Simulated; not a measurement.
The calculation used DFT PBE, scalar-relativistic, plane waves, PAW. Settings: cutoff 420 eV, Γ-centred meshes spaced at most about 0.3 Å⁻¹, and about 0.25 Å⁻¹ or finer for metals (2π included), Gaussian smearing. No spin polarisation in the final relaxations.

Temperature and zero-point effects are left out. All come from trial cells, and lower structures may exist.

**Question.** These unrelaxed guesses for SnS3 are each relaxed within their symmetry. Order them by the energy at which they end, lowest first.
A.

```
Sn S
1.0
    -2.25181    2.25181    4.92963
     2.25181   -2.25181    4.92963
     2.25181    2.25181   -4.92963
Sn S
1 3
Direct
  0.00000 0.00000 0.00000
  0.75000 0.25000 0.50000
  0.25000 0.75000 0.50000
  0.50000 0.50000 0.00000
```

B.

```
Sn S
1.0
     3.69377    0.00000    0.00000
     0.00000    3.69377    0.00000
     0.00000    0.00000    7.13321
Sn S
1 3
Direct
  0.00000 0.00000 0.00000
  0.50000 0.50000 0.23654
  0.50000 0.50000 0.76346
  0.00000 0.00000 0.50000
```

C.

```
Sn S
1.0
     4.51154    0.00000    0.00000
     0.00000    4.51154    0.00000
     0.00000    0.00000    4.12357
Sn S
1 3
Direct
  0.00000 0.00000 0.00000
  0.00000 0.50000 0.50000
  0.50000 0.00000 0.50000
  0.50000 0.50000 0.00000
```

D.

```
Sn S
1.0
     4.39649    0.00000    0.00000
     0.00000    4.39649    0.00000
     0.00000    0.00000    4.39649
Sn S
1 3
Direct
  0.00000 0.00000 0.00000
  0.50000 0.50000 0.00000
  0.00000 0.50000 0.50000
  0.50000 0.00000 0.50000
```

**Answer.** A (ends in I4/mmm, 0 meV/atom), C (ends in P4/mmm, 240 meV/atom), B (ends in P4/mmm, 288 meV/atom), D (ends in Pm-3m, 0.38 eV/atom). Even the lowest end lies +0.26 eV/atom against the elements.

Weakly bound directions are ill-defined at this level, which has no dispersion term (I4/mmm), and this can change margins and order among such cells. Cells relaxed within their symmetry can be saddle points. Some structure types and database cells were kept out of the candidates from the start, so a known form may be missing.

Run times: 4 of the runs behind this (PBE cell relaxation; inputs of 4 atoms) needed 34 s to 6.3 min of wall time each, on one thread of Intel Xeon at 2.5 GHz (Skylake/Cascade Lake). Launch command: `dft run input.yaml --threads 1 --pin off --max-ram 2560MiB --backend cpu --events-out ev --progress --plain --runs-dir out`. The hosts were shared with other jobs. The program was a development build.
